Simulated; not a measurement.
Level of theory: DFT PBE, scalar-relativistic, plane waves, PAW. Cutoff 420 eV, Γ-centred meshes of about 0.25 Å⁻¹ or finer for metals and 0.3 Å⁻¹ for insulators (2π included), Gaussian smearing. No spin polarisation.

Structures of Si4Ge3, relaxed with PBE:

A.

```
Si Ge
1.0
     5.22024    3.01391    3.22449
    -5.22024    3.01391    3.22449
     0.00000   -6.02782    3.22449
Si Ge
8 6
Direct
  0.15358 0.01881 0.44062
  0.84642 0.98119 0.55937
  0.44062 0.15358 0.01881
  0.55937 0.84642 0.98119
  0.01881 0.44062 0.15358
  0.98119 0.55937 0.84642
  0.87673 0.87673 0.87673
  0.12327 0.12327 0.12327
  0.73813 0.30271 0.59507
  0.26187 0.69729 0.40493
  0.40493 0.26187 0.69729
  0.59507 0.73813 0.30271
  0.69729 0.40493 0.26187
  0.30271 0.59507 0.73813
```

B.

```
Si Ge
1.0
     1.83484    1.05935   10.73309
    -1.83484    1.05935   10.73309
     0.00000   -2.11870   10.73309
Si Ge
4 3
Direct
  0.42365 0.42365 0.42365
  0.57635 0.57635 0.57635
  0.28232 0.28232 0.28232
  0.71768 0.71768 0.71768
  0.00000 0.00000 0.00000
  0.13928 0.13928 0.13928
  0.86072 0.86072 0.86072
```

C.

```
Si Ge
1.0
     5.21991    3.01372    3.22111
    -5.21991    3.01372    3.22111
     0.00000   -6.02744    3.22111
Si Ge
8 6
Direct
  0.84000 0.98138 0.55970
  0.26787 0.69577 0.40974
  0.55970 0.84000 0.98138
  0.40974 0.26787 0.69577
  0.98138 0.55970 0.84000
  0.69577 0.40974 0.26787
  0.87515 0.87515 0.87515
  0.12077 0.12077 0.12077
  0.15898 0.01693 0.44556
  0.73283 0.30447 0.59085
  0.44556 0.15898 0.01693
  0.59085 0.73283 0.30447
  0.01693 0.44556 0.15898
  0.30447 0.59085 0.73283
```

With PBE the energies per atom relative to A are: B +297 meV, C +8 meV.

Problem. Does r2SCAN, as single points on these cells at 500 eV, keep the order?

Solution. Two of them come within 10 meV/atom on cells that aren't relaxed at this level, so their order isn't resolved.

```csv
cell,group,"coarse PBE screen (meV/atom, to 10)","PBE, fine mesh (meV/atom)",r2SCAN at the PBE cell (meV/atom),r2SCAN pressure (GPa),gap PBE (eV),gap r2SCAN (eV)
A,R-3,0,0,0,-2.1,0.71,0.90
B,R-3m,290,297,419,-1.6,0.00,0.00
C,R3,10,8,4,-2.2,0.66,0.87
```

Energies count from A, gaps are read on the mesh, and pressure is positive in compression.

Kohn–Sham gaps at this level usually fall short of measured ones. With atoms moved at random, A and C came back. B had no clear such test and can be a saddle point.

Wall time of the runs with 7 to 14 atoms in the input, where recorded: r2SCAN single point (3 runs), 88 s to 2.5 min each; PBE cell relaxation (3 runs), 3.9 to 4.8 min each. They ran on one thread of Intel Xeon Platinum 8259CL (Skylake/Cascade Lake). Launch command: `dft run input.yaml --threads 1 --pin off --max-ram 2560MiB --backend cpu --events-out ev --progress --plain --runs-dir out`. Each time covers all that its run computed. The hosts were shared with other jobs. The program was a development build.
